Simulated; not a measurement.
Theory: DFT PBE, scalar-relativistic, plane waves, PAW. Cutoff 420 eV, Γ-centred meshes of about 0.25 Å⁻¹ or finer for metals and 0.3 Å⁻¹ for insulators (2π included), Gaussian smearing. No spin polarisation.

This relaxed Os₃Au cell comes from a structure search over trial cells.

```xyz
4
Lattice="2.7614 0.0000 0.0000 0.0000 2.7614 0.0000 0.0000 0.0000 7.9396" Properties=species:S:1:pos:R:3 pbc="T T T"
Os    1.3807    1.3807    1.8535
Os    0.0000    0.0000    0.0000
Os    1.3807    1.3807    6.0861
Au    0.0000    0.0000    3.9698
```

Q: Does it survive phonon and random-displacement tests?

A: As far as tested, yes. The phonons on a 4×4×1 q mesh of the computed 4-atom cell show no imaginary mode. (Phonon run: 16×16×6 k mesh, Gaussian smearing of 0.10 eV.) After random moves of the atoms it relaxes back. The optical modes at Γ run from 84 to 166 cm⁻¹, and the highest mode on the mesh lies at 186 cm⁻¹. Around Os on a site of symmetry 4mm lie 8 Os at 2.69–2.76 Å and 4 Au at 2.88 Å; around Os on a site of symmetry 4/mmm lie 12 Os at 2.69–2.76 Å; around Au lie 4 Au at 2.76 Å and 8 Os at 2.88 Å. The phonon run warned that its eigensolver hadn't fully converged.

These runs have no spin–orbit coupling, which can matter for Au and Os. Phonons of metals hang on the k mesh and the smearing.

Wall time of the runs, where recorded: PBE cell relaxation (4 atoms), 90 s on one thread; PBE phonon run, 30 min on 3 threads. They ran on Arm Neoverse V2. The times give a sense of scale, and aren't a controlled comparison. The hosts were shared, so the times are rough. The program was a development build.
